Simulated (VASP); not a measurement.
# CuCl (F-43m) in VASP: further runs

The runs below take CuCl through single point, relaxation of cell and atoms, with PBE.

Program: VASP 6.6.1. These are calculated values, not measurements. Logs are shortened: lines on timing, memory, paths and dates and some standing lists are left out, and cuts for length are marked.

**Measured values to compare with.**

From a printed reference work, data compilation, for a bulk crystal of CuCl at 4.2 K: band gap 3.399 eV (direct).

The results are compared with them further down.

## (1) The cell of the first run

Symmetry: F-43m, No. 216, cubic system. The conventional cell has a = 5.406 Å, b = 5.406 Å, c = 5.406 Å, α = 90.00°, β = 90.00°, γ = 90.00°. Within 3.1 Å of Cu (site symmetry -43m) lie 4 Cl at 2.34 Å. Within 3.1 Å of Cl (site symmetry -43m) lie 4 Cu at 2.34 Å.

## (2) Single point, PBE

INCAR reads:

```
SYSTEM = CuCl
PREC = Accurate
ENCUT = 600
EDIFF = 1E-6
ISMEAR = 0
SIGMA = 0.1
LREAL = .FALSE.
LASPH = .TRUE.
NELM = 120
ALGO = Normal
ISIF = 2
LWAVE = .FALSE.
LCHARG = .FALSE.
GGA = PE
NBANDS = 16
GGA_COMPAT = .FALSE.
```

KPOINTS reads:

```
Automatic mesh
0
G
  6 6 6
  0 0 0
```

POSCAR reads:

```
CuCl
1.0
    0.0000000000      2.7028500000      2.7028500000
    2.7028500000      0.0000000000      2.7028500000
    2.7028500000      2.7028500000      0.0000000000
Cu Cl
1 1
Direct
    0.0000000000      0.0000000000      0.0000000000
    0.2500000000      0.2500000000      0.2500000000
```

Potentials or basis: VASP PAW PBE potentials, release 64 (Cu, Cl).

Started as:

```bash
$ cat potpaw_PBE.64/Cu/POTCAR potpaw_PBE.64/Cl/POTCAR > POTCAR
$ mpirun -np 1 vasp_std > vasp.out
```

OUTCAR:

```text
SYSTEM = CuCl
   PREC = Accurate
   ENCUT = 600
   EDIFF = 1E-6
   ISMEAR = 0
   LREAL = .FALSE.
   LASPH = .TRUE.
   NELM = 120
   ISIF = 2
   GGA = PE

 ion  position               nearest neighbor table
   1  0.000  0.000  0.000-   2 2.34   2 2.34   2 2.34   2 2.34
   2  0.250  0.250  0.250-   1 2.34   1 2.34   1 2.34   1 2.34

  LATTYP: Found a face centered cubic cell.
 ALAT       =     5.4057000000

  Lattice vectors:

 A1 = (   0.0000000000,   2.7028500000,   2.7028500000)
 A2 = (   2.7028500000,   0.0000000000,   2.7028500000)
 A3 = (   2.7028500000,   2.7028500000,   0.0000000000)

Analysis of symmetry for initial positions (statically):
=====================================================================
 Subroutine PRICEL returns:
 Original cell was already a primitive cell.

 Routine SETGRP: Setting up the symmetry group for a
 face centered cubic supercell.

 Subroutine GETGRP returns: Found 24 space group operations
 (whereof 24 operations were pure point group operations)
 out of a pool of 48 trial point group operations.

The static configuration has the point symmetry T_d .

Analysis of symmetry for dynamics (positions and initial velocities):
=====================================================================
 Subroutine PRICEL returns:
 Original cell was already a primitive cell.

 Routine SETGRP: Setting up the symmetry group for a
 face centered cubic supercell.

 Subroutine GETGRP returns: Found 24 space group operations
 (whereof 24 operations were pure point group operations)
 out of a pool of 48 trial point group operations.

The dynamic configuration has the point symmetry T_d .

 Subroutine INISYM returns: Found 24 space group operations
 (whereof 24 operations are pure point group operations),
 and found     1 'primitive' translations

----------------------------------------------------------------------------------------

                                     Primitive cell

  volume of cell :      39.4908

  direct lattice vectors                    reciprocal lattice vectors
     0.000000000  2.702850000  2.702850000    -0.184989918  0.184989918  0.184989918
     2.702850000  0.000000000  2.702850000     0.184989918 -0.184989918  0.184989918
     2.702850000  2.702850000  0.000000000     0.184989918  0.184989918 -0.184989918

  length of vectors
     3.822407127  3.822407127  3.822407127     0.320411937  0.320411937  0.320411937

  position of ions in fractional coordinates (direct lattice)
     0.000000000  0.000000000  0.000000000
     0.250000000  0.250000000  0.250000000

  ion indices of the primitive-cell ions
   primitive index   ion index
                 1           1
                 2           2

----------------------------------------------------------------------------------------

 KPOINTS: Automatic mesh

Automatic generation of k-mesh.
 Grid dimensions read from file:
 generate k-points for:    6    6    6

 Generating k-lattice:

  Cartesian coordinates                     Fractional coordinates (reciprocal lattice)
    -0.030831653  0.030831653  0.030831653     0.166666667  0.000000000  0.000000000
     0.030831653 -0.030831653  0.030831653     0.000000000  0.166666667  0.000000000
     0.030831653  0.030831653 -0.030831653     0.000000000  0.000000000  0.166666667

  Length of vectors
     0.053401989  0.053401989  0.053401989

  Shift w.r.t. Gamma in fractional coordinates (k-lattice)
     0.000000000  0.000000000  0.000000000

 Subroutine IBZKPT returns following result:
 ===========================================

 Found     16 irreducible k-points:

 Following reciprocal coordinates:
            Coordinates               Weight
  0.000000  0.000000  0.000000      1.000000
  0.166667  0.000000  0.000000      8.000000
  0.333333  0.000000  0.000000      8.000000
  0.500000  0.000000  0.000000      4.000000
  0.166667  0.166667  0.000000      6.000000
  0.333333  0.166667  0.000000     24.000000
[... 8 lines left out ...]
 -0.333333  0.333333  0.166667     24.000000
 -0.333333  0.500000  0.166667     12.000000
[... 51 lines left out ...]
      2      -1.9505      2.00000
      3      -1.1954      2.00000
      4      -0.9874      2.00000
      5       2.3654      2.00000
      6       2.4796      2.00000
[... 8 lines left out ...]
     15      15.6978      0.00000
     16      18.3013      0.00000

 k-point    10 :       0.3333    0.3333    0.0000
  band No.  band energies     occupation
      1     -12.6905      2.00000
      2      -2.3684      2.00000
      3      -1.1270      2.00000
      4      -1.1270      2.00000
      5       2.2179      2.00000
      6       2.5758      2.00000
[... 8 lines left out ...]
     15      16.5000      0.00000
     16      20.2364      0.00000

 k-point    11 :       0.5000    0.3333    0.0000
  band No.  band energies     occupation
      1     -12.5716      2.00000
      2      -2.4911      2.00000
      3      -1.3975      2.00000
      4      -1.1206      2.00000
      5       2.2560      2.00000
      6       2.5653      2.00000
[... 8 lines left out ...]
     15      17.1581      0.00000
     16      18.1523      0.00000

 k-point    12 :      -0.3333    0.3333    0.0000
  band No.  band energies     occupation
      1     -12.5687      2.00000
      2      -2.2046      2.00000
      3      -1.8801      2.00000
      4      -1.0588      2.00000
      5       2.2333      2.00000
      6       2.4576      2.00000
[... 8 lines left out ...]
     15      15.6669      0.00000
     16      19.4216      0.00000

 k-point    13 :       0.5000    0.5000    0.0000
  band No.  band energies     occupation
      1     -12.5337      2.00000
      2      -2.6771      2.00000
      3      -1.1566      2.00000
      4      -1.1566      2.00000
      5       2.3067      2.00000
      6       2.5443      2.00000
[... 8 lines left out ...]
     15      16.8986      0.00000
     16      17.8782      0.00000

 k-point    14 :       0.5000    0.3333    0.1667
  band No.  band energies     occupation
      1     -12.6483      2.00000
      2      -2.3214      2.00000
      3      -1.4576      2.00000
      4      -1.0871      2.00000
      5       2.3214      2.00000
      6       2.4792      2.00000
[... 8 lines left out ...]
     15      17.4995      0.00000
     16      17.7614      0.00000

 k-point    15 :      -0.3333    0.3333    0.1667
  band No.  band energies     occupation
      1     -12.5687      2.00000
      2      -2.2871      2.00000
      3      -1.7287      2.00000
      4      -1.1270      2.00000
      5       2.2751      2.00000
      6       2.4214      2.00000
[... 8 lines left out ...]
     15      16.8912      0.00000
     16      17.7887      0.00000

 k-point    16 :      -0.3333    0.5000    0.1667
  band No.  band energies     occupation
      1     -12.5316      2.00000
      2      -2.3789      2.00000
      3      -1.5881      2.00000
      4      -1.2167      2.00000
      5       2.2597      2.00000
      6       2.3746      2.00000
[... 8 lines left out ...]
     15      17.5888      0.00000
     16      17.7780      0.00000

------------------------ aborting loop because EDIFF is reached ----------------------------------------

  FORCE on cell =-STRESS in cart. coord.  units (eV):
  Direction    XX          YY          ZZ          XY          YZ          ZX
  --------------------------------------------------------------------------------------
  -------------------------------------------------------------------------------------
  Total        0.1585643      0.1585643      0.1585643      0.0000000      0.0000000     -0.0000000
  in kB        6.4330997      6.4330997      6.4330997      0.0000000      0.0000000     -0.0000000
  external PRESSURE =       6.4330997 kB  Pullay stress =       0.0000000 kB

 VOLUME and BASIS-vectors are now :
 -----------------------------------------------------------------------------
  energy-cutoff  :      600.00
  volume of cell :       39.49
      direct lattice vectors                 reciprocal lattice vectors
     0.000000000  2.702850000  2.702850000    -0.184989918  0.184989918  0.184989918
     2.702850000  0.000000000  2.702850000     0.184989918 -0.184989918  0.184989918
     2.702850000  2.702850000  0.000000000     0.184989918  0.184989918 -0.184989918

 POSITION                                       TOTAL-FORCE (eV/Angst)
 -----------------------------------------------------------------------------------
      0.00000      0.00000      0.00000        -0.000000      0.000000     -0.000000
      1.35143      1.35143      1.35143         0.000000     -0.000000      0.000000
 -----------------------------------------------------------------------------------
    total drift:                                0.000000      0.000000      0.000000

  FREE ENERGIE OF THE ION-ELECTRON SYSTEM (eV)
  ---------------------------------------------------
  free  energy   TOTEN  =        -6.3411076912 eV

  energy  without entropy=       -6.3411072214  energy(sigma->0) =       -6.34110746
```

Run time: 10 s. Hardware: 1 thread of Intel Xeon Platinum 8259CL at 2.50GHz (Skylake/Cascade Lake), shared host; peak memory 0.17 GiB.

Results:

* Free energy: -6.3411 eV
* Pressure: 0.6 GPa
* Band gap on the k mesh: 0.55 eV

Caveat: semilocal functionals underestimate gaps, and a narrow one can read as zero.

## (3) Single point, PBE

This run uses another cell than the first one, of 19.95 Å³/atom.

INCAR reads:

```
SYSTEM = CuCl
  PREC = Accurate
  ENCUT = 600
  EDIFF = 1E-6
  ISMEAR = 0
  SIGMA = 0.02
  LREAL = .False.
  LASPH = .True.
  NELM = 120
  ALGO = Normal
  ISIF = 2
  LWAVE = .False.
  LCHARG = .False.
  GGA = PE
  NBANDS = 16
  GGA_COMPAT = .False.
```

KPOINTS reads:

```
regular mesh
0
Gamma
  12 12 12
  0 0 0
```

POSCAR reads:

```
CuCl
1.0
    0.0000000000      2.7119517951      2.7119517951
    2.7119517951      0.0000000000      2.7119517951
    2.7119517951      2.7119517951      0.0000000000
Cu Cl
1 1
Direct
    0.0000000000      0.0000000000      0.0000000000
    0.2500000000      0.2500000000      0.2500000000
```

Potentials or basis: VASP PAW PBE potentials, release 64 (Cu, Cl).

Started as:

```bash
$ cat potpaw_PBE.64/Cu/POTCAR potpaw_PBE.64/Cl/POTCAR > POTCAR
$ mpirun -np 1 vasp_std > vasp.out
```

It took 35 s on 1 thread of Intel Xeon Platinum 8259CL at 2.50GHz (Skylake/Cascade Lake), shared host; peak memory 0.2 GiB.

Results (log left out):

```yaml
Free_energy: -6.3431 eV
Pressure: 0.1 GPa
Band_gap_on_the_k_mesh: 0.53 eV
```

Levels at points of the mesh, in eV from the valence-band top:
| k point | band 6 | band 7 | band 8 | band 9 | band 10 | band 11 | band 12 | band 13 |
| --- | --- | --- | --- | --- | --- | --- | --- | --- |
| (0.00, 0.00, 0.00) | -1.46 | 0.00 | 0.00 | 0.00 | 0.53 | 6.75 | 6.75 | 6.75 |
| (0.50, 0.00, 0.00) | -1.39 | -1.34 | -0.55 | -0.55 | 2.89 | 6.77 | 7.18 | 7.18 |
| (0.50, 0.50, 0.00) | -1.35 | -1.27 | -1.08 | -1.08 | 3.45 | 4.47 | 8.73 | 10.95 |

Caveat: semilocal functionals underestimate gaps, and a narrow one can read as zero.

## (4) Single point, PBE

This run uses another cell than the first one, of 19.95 Å³/atom.

INCAR reads:

```
  PREC = Accurate
  ENCUT = 600
  EDIFF = 1E-6
  ISMEAR = 0
  SIGMA = 0.01
  LREAL = F
  LASPH = T
  NELM = 120
  ALGO = Normal
  ISIF = 2
  LWAVE = F
  LCHARG = F
  GGA = PE
  NBANDS = 16
  GGA_COMPAT = F
```

KPOINTS reads:

```
Automatic mesh
0
Gamma
  12 12 12
```

POSCAR is that of step 3.

Started as:

```bash
$ cat potpaw_PBE.64/Cu/POTCAR potpaw_PBE.64/Cl/POTCAR > POTCAR
$ mpirun -np 1 vasp_std > vasp.out
```

Run time: 41 s. Hardware: 1 thread of Intel Xeon Platinum 8259CL at 2.50GHz (Skylake/Cascade Lake), shared host; peak memory 0.2 GiB.

It converged, with:

| Property | Result |
| --- | --- |
| Free energy | -6.3431 eV |
| Pressure | 0.1 GPa |
| Band gap on the k mesh | 0.53 eV |

Levels at points of the mesh, in eV from the valence-band top:
```tsv
k point	band 5	band 6	band 7	band 8	band 9	band 10	band 11	band 12	band 13	band 14
(0.00, 0.00, 0.00)	-1.46	-1.46	0.00	0.00	0.00	0.53	6.75	6.75	6.75	11.72
(0.50, 0.00, 0.00)	-1.39	-1.39	-1.34	-0.55	-0.55	2.89	6.77	7.18	7.18	11.92
(0.50, 0.50, 0.00)	-1.58	-1.35	-1.27	-1.08	-1.08	3.45	4.47	8.73	10.95	10.95
```

Caveat: semilocal functionals underestimate gaps, and a narrow one can read as zero.

## (5) Relaxation of cell and atoms, PBE

INCAR reads:

```
  ALGO = Normal
  EDIFF = 1E-7
  EDIFFG = -0.005
  ENCUT = 600
  GGA = PE
  GGA_COMPAT = F
  IBRION = 2
  ISIF = 3
  ISMEAR = 0
  LASPH = T
  LCHARG = F
  LREAL = F
  LWAVE = F
  NELM = 120
  NELMIN = 4
  NSW = 100
  PREC = Accurate
  SIGMA = 0.02
```

KPOINTS reads:

```
k-points
0
Gamma
  12 12 12
```

POSCAR reads:

```
CuCl
1.0
    0.0000000000      2.7028500000      2.7028500000
    2.7028500000      0.0000000000      2.7028500000
    2.7028500000      2.7028500000      0.0000000000
Cu Cl
1 1
Direct
    0.0000000000      0.0000000000      0.0000000000
    0.2500000000      0.2500000000      0.2500000000
```

Started as:

```bash
$ cat potpaw_PBE.64/Cu/POTCAR potpaw_PBE.64/Cl/POTCAR > POTCAR
$ mpirun -np 1 vasp_std > vasp.out
```

Wall time 85 s (1 thread of Intel Xeon Platinum 8259CL at 2.50GHz (Skylake/Cascade Lake), shared host); peak memory 0.21 GiB.

It converged, with:

| Item | Value |
| --- | --- |
| Free energy | -6.3431 eV |
| Relaxed volume | 20.01 Å³/atom |
| Relaxed cell | a = 3.840 Å, b = 3.840 Å, c = 3.840 Å, α = 60.00°, β = 60.00°, γ = 60.00° |
| Space group after relaxing (to 0.1 Å) | F-43m (No. 216) |
| Energy gained by relaxing | 0.5 meV/atom |
| Ionic steps | 3 |
| Pressure after relaxing | 0.0 GPa |
| Band gap on the k mesh | 0.53 eV |

Step by step:
```csv
step,energy change (eV),largest force (eV/Å),pressure (GPa),volume (Å³)
1,0.0000,0.0000,0.66,39.49
2,-0.0010,0.0000,0.07,39.96
3,-0.0010,0.0000,-0.02,40.02
```

Final structure:
```yaml
crystal:
  lattice:
    - [0.00000, 2.71496, 2.71496]
    - [2.71496, 0.00000, 2.71496]
    - [2.71496, 2.71496, 0.00000]
  atoms:
    - { symbol: Cu, position: [0.00000, 0.00000, 0.00000] }
    - { symbol: Cl, position: [0.25000, 0.25000, 0.25000] }
```

Levels at points of the mesh, in eV from the valence-band top:
| k point | band 7 | band 8 | band 9 | band 10 | band 11 | band 12 |
| --- | --- | --- | --- | --- | --- | --- |
| (0.00, 0.00, 0.00) | 0.00 | 0.00 | 0.00 | 0.53 | 6.75 | 6.75 |
| (0.50, 0.00, 0.00) | -1.33 | -0.55 | -0.55 | 2.89 | 6.76 | 7.18 |
| (0.50, 0.50, 0.00) | -1.26 | -1.07 | -1.07 | 3.46 | 4.46 | 8.71 |

Caveat: semilocal functionals underestimate gaps, and a narrow one can read as zero. Zero-point motion and thermal expansion aren't in these numbers.

## (6) Relaxation of cell and atoms, PBE

This run uses another cell than the first one, of 19.95 Å³/atom.

INCAR reads:

```
ALGO = Normal
EDIFF = 1E-7
EDIFFG = -0.001
ENCUT = 600
GGA = PE
GGA_COMPAT = False
IBRION = 2
ISIF = 3
ISMEAR = 0
LASPH = True
LCHARG = False
LREAL = False
LWAVE = False
NELM = 120
NELMIN = 4
NSW = 80
PREC = Accurate
SIGMA = 0.01
```

KPOINTS is that of step 5.

POSCAR reads:

```
CuCl
1.0
    0.0000000000      2.7119517951      2.7119517951
    2.7119517951      0.0000000000      2.7119517951
    2.7119517951      2.7119517951      0.0000000000
Cu Cl
1 1
Direct
    0.0000000000      0.0000000000      0.0000000000
    0.2500000000      0.2500000000      0.2500000000
```

Potentials or basis: VASP PAW PBE potentials, release 64 (Cu, Cl).

Started as:

```bash
$ cat potpaw_PBE.64/Cu/POTCAR potpaw_PBE.64/Cl/POTCAR > POTCAR
$ mpirun -np 1 vasp_std > vasp.out
```

Wall time 86 s (1 thread of Intel Xeon Platinum 8259CL at 2.50GHz (Skylake/Cascade Lake), shared host); peak memory 0.21 GiB.

It converged, with:

```
Free energy                           : -6.3432 eV
Relaxed volume                        : 20.00 Å³/atom
Relaxed cell                          : a = 3.839 Å, b = 3.839 Å, c = 3.839 Å, α = 60.00°, β = 60.00°, γ = 60.00°
Space group after relaxing (to 0.1 Å) : F-43m (No. 216)
Energy gained by relaxing             : 0.0 meV/atom
Ionic steps                           : 4
Pressure after relaxing               : 0.0 GPa
Band gap on the k mesh                : 0.53 eV
```

Final structure:
```xyz
2
Lattice="0.0000 2.7145 2.7145 2.7145 0.0000 2.7145 2.7145 2.7145 0.0000" Properties=species:S:1:pos:R:3 pbc="T T T"
Cu    0.0000    0.0000    0.0000
Cl    1.3573    1.3573    1.3573
```

Levels at points of the mesh, in eV from the valence-band top:
```tsv
k point	band 5	band 6	band 7	band 8	band 9	band 10	band 11	band 12	band 13
(0.00, 0.00, 0.00)	-1.45	-1.45	0.00	0.00	0.00	0.53	6.75	6.75	6.75
(0.50, 0.00, 0.00)	-1.38	-1.38	-1.33	-0.55	-0.55	2.89	6.76	7.18	7.18
(0.50, 0.50, 0.00)	-1.57	-1.34	-1.27	-1.07	-1.07	3.46	4.46	8.72	10.93
```

Caveat: semilocal functionals underestimate gaps, and a narrow one can read as zero.

## (7) Summary

| task | cell | k mesh | smearing | gap on the mesh (eV) | pressure (GPa) | relaxed volume (Å³/atom) |
| --- | --- | --- | --- | --- | --- | --- |
| single point | a = 3.822 Å, angles 60.0°, 2 atoms | 6 × 6 × 6 | gaussian 0.1 eV | 0.55 | 0.6 | - |
| single point | a = 3.835 Å, angles 60.0°, 2 atoms | 12 × 12 × 12 | gaussian 0.02 eV | 0.53 | 0.1 | - |
| single point | a = 3.835 Å, angles 60.0°, 2 atoms | 12 × 12 × 12 | gaussian 0.01 eV | 0.53 | 0.1 | - |
| relaxation of cell and atoms | relaxed from a = 3.822 Å, angles 60.0°, 2 atoms | 12 × 12 × 12 | gaussian 0.02 eV | 0.53 | 0.0 | 20.01 |
| relaxation of cell and atoms | relaxed from a = 3.835 Å, angles 60.0°, 2 atoms | 12 × 12 × 12 | gaussian 0.01 eV | 0.53 | 0.0 | 20.00 |

Alike in all rows: level PBE; potentials or basis VASP PAW PBE potentials, release 64 (Cu, Cl); no spin polarisation; cutoff (eV) 600.

Caveats: semilocal functionals underestimate gaps, and a narrow one can read as zero.

Total energies depend on the potentials used, so only differences within one code and one set of settings carry meaning.

## (8) Comparison with measurements

Step 2. Measured gap of CuCl: 3.399 eV (direct; 4.2 K; a printed reference work, data compilation). This calculation gives 0.55 eV (-2.85 eV). So large a miss can be the level of theory's own, or it may mean another phase, state or a wrong row. The value is that of PBE, without temperature or zero-point motion. Semilocal functionals fall short of measured gaps as a rule.

Step 3. Measured gap of CuCl: 3.399 eV (direct; 4.2 K; a printed reference work, data compilation). This calculation gives 0.53 eV (-2.87 eV). So large a miss can be the level of theory's own, or it may mean another phase, state or a wrong row. The value is that of PBE on a finite k mesh, which can miss the band edges, without temperature or zero-point motion. Semilocal functionals fall short of measured gaps as a rule.
